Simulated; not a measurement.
Zn3SO2 (ordering on zincblende): the band gap by level of theory

All numbers come from a plane-wave code. No spin polarisation and no zero-point or thermal motion; the cell was built from a prototype and may be hypothetical.

Structure: Zn3SO2, ordered on the zincblende lattice (I-4m2) with 6 atoms a cell, at its r2SCAN minimum. The symmetry is I-4m2 (No. 119, tetragonal); a = 3.489 Å, c = 13.793 Å in the conventional setting, 13.99 Å³ an atom. Around O lie 4 Zn at 2.00–2.02 Å; around Zn lie 4 O at 2.00 Å; around Zn lie 2 O at 2.02 Å and 2 S at 2.28 Å; around S lie 4 Zn at 2.28 Å.

```
O Zn S
1.0
    -1.74456    1.74456    6.89670
     1.74456   -1.74456    6.89670
     1.74456    1.74456   -6.89670
O Zn S
2 3 1
Cartesian
  0.0000 0.0000 2.4801
  0.0000 0.0000 11.3133
  0.0000 1.7446 3.4484
  1.7446 0.0000 5.4329
  1.7446 0.0000 1.4638
  0.0000 0.0000 6.8967
```

Relaxed lattice by functional, symmetry kept:
```json
{"functional": "PBE", "k mesh": "10×10×10", "a (Å)": "3.511", "c (Å)": "14.190", "volume (Å³/atom)": "14.58"}
{"functional": "r2SCAN", "k mesh": "10×10×10", "a (Å)": "3.489", "c (Å)": "13.793", "volume (Å³/atom)": "13.99"}
```

On this one geometry the levels give:
```
 level    k mesh  gap (eV)      kind                       edges  least direct gap (eV)        rough cost
   PBE  10×10×10      0.56  indirect                       S → Γ                   0.57  100 core-seconds
r2SCAN  10×10×10      0.98  indirect  (0.271, -0.273, 0.273) → Γ                   1.00  2.8 core-minutes
 HSE06     6×6×6      1.75  indirect                       S → Γ                   1.84   30 core-minutes
  PBE0     6×6×6      2.42  indirect                       S → Γ                   2.51   30 core-minutes
```
PBE: smearing of 0.02 eV; the others have fixed occupations.
Wave cutoffs: 420 eV, 500 eV (r2SCAN).
Points off the special ones are mesh points or PBE's searched band edges, reused at the other levels.
Costs come from shared machines and give only the order; PBE's includes the band path. The runs had 4 threads of Arm Neoverse N1, on a shared host.

HSE06 gives an indirect gap of 1.75 eV, from S to Γ; the least direct gap is 1.84 eV at Γ. With r2SCAN, at Γ the top three valence levels group as 2+1 from the top, spread over 412 meV.

r2SCAN covers 35 % of the step from PBE to HSE06, while HSE06 needs about 11 times r2SCAN's cost (on a coarser mesh). Direct and least gap lie within 0.04 eV at some levels, so the kind of gap isn't settled.

Coordinates of k points refer to the reciprocal vectors of the primitive cell of the runs.

The splittings at Γ are without spin-orbit coupling, which regroups them where it is of like size or larger.
